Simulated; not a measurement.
## CdIn₂O₄: ¹¹⁵In nuclear quadrupole resonance

Cell: an entry of the Crystallography Open Database (COD), its atoms then relaxed with PBE in this cell.

Space group Fd-3m:1 (No. 227); a = 9.1660 Å.

```csv
site,Wyckoff,site symmetry,x,y,z
Cd,8a,-43m,0.5000,0.5000,0.0000
In,16d,.-3m,0.1250,0.1250,0.6250
O,32e,.3m,0.3625,0.3625,0.8625
```

One atom of each set is listed; the run and its k-mesh use a cell of 14 atoms with edges of 6.48, 6.48, 6.48 Å.

The numbers come from a DFT calculation (r2SCAN, plane waves and PAW, scalar-relativistic, 500 eV cutoff, Γ-centred 4×4×4 k-points, Fermi–Dirac smearing 0.02 eV).

¹¹⁵In: I = 9/2, Q = 772.0 mb (year-2017 value). Static lattice, zero field.

(1) The simulated lines lie at 3.70, 7.40, 11.1, 14.8 MHz. What are |C_Q|, η and |V_zz| at In?

## Answers

(1) For I = 9/2 and η = 0 the lines are |C_Q|/24 times 1, 2, 3 and 4; η shifts the lowest up most. Here |C_Q| = 88.8 MHz, η = 0.00 and |V_zz| = 4.75 × 10²¹ V/m². The calculation gives V_zz negative; the lines don't show the sign. The site has 6 O at 2.18 Å.

An axis of threefold or higher order runs through In, so V_zz lies along it and η is zero.

Without spin–orbit coupling (the program notes it for In) the gradients can shift by some per cent, and by up to a factor of two, as the program warns.

Cost: the run behind this (14 atoms in its input) took 44 s on one thread of Intel Xeon Platinum 8259CL (Skylake/Cascade Lake), with a peak memory of 1.1 GiB. Launch command: `dft run input.yaml --threads 1 --pin off --max-ram 2560MiB --backend cpu --events-out ev --progress --plain --runs-dir out`. The host was shared, and the program was a development build.
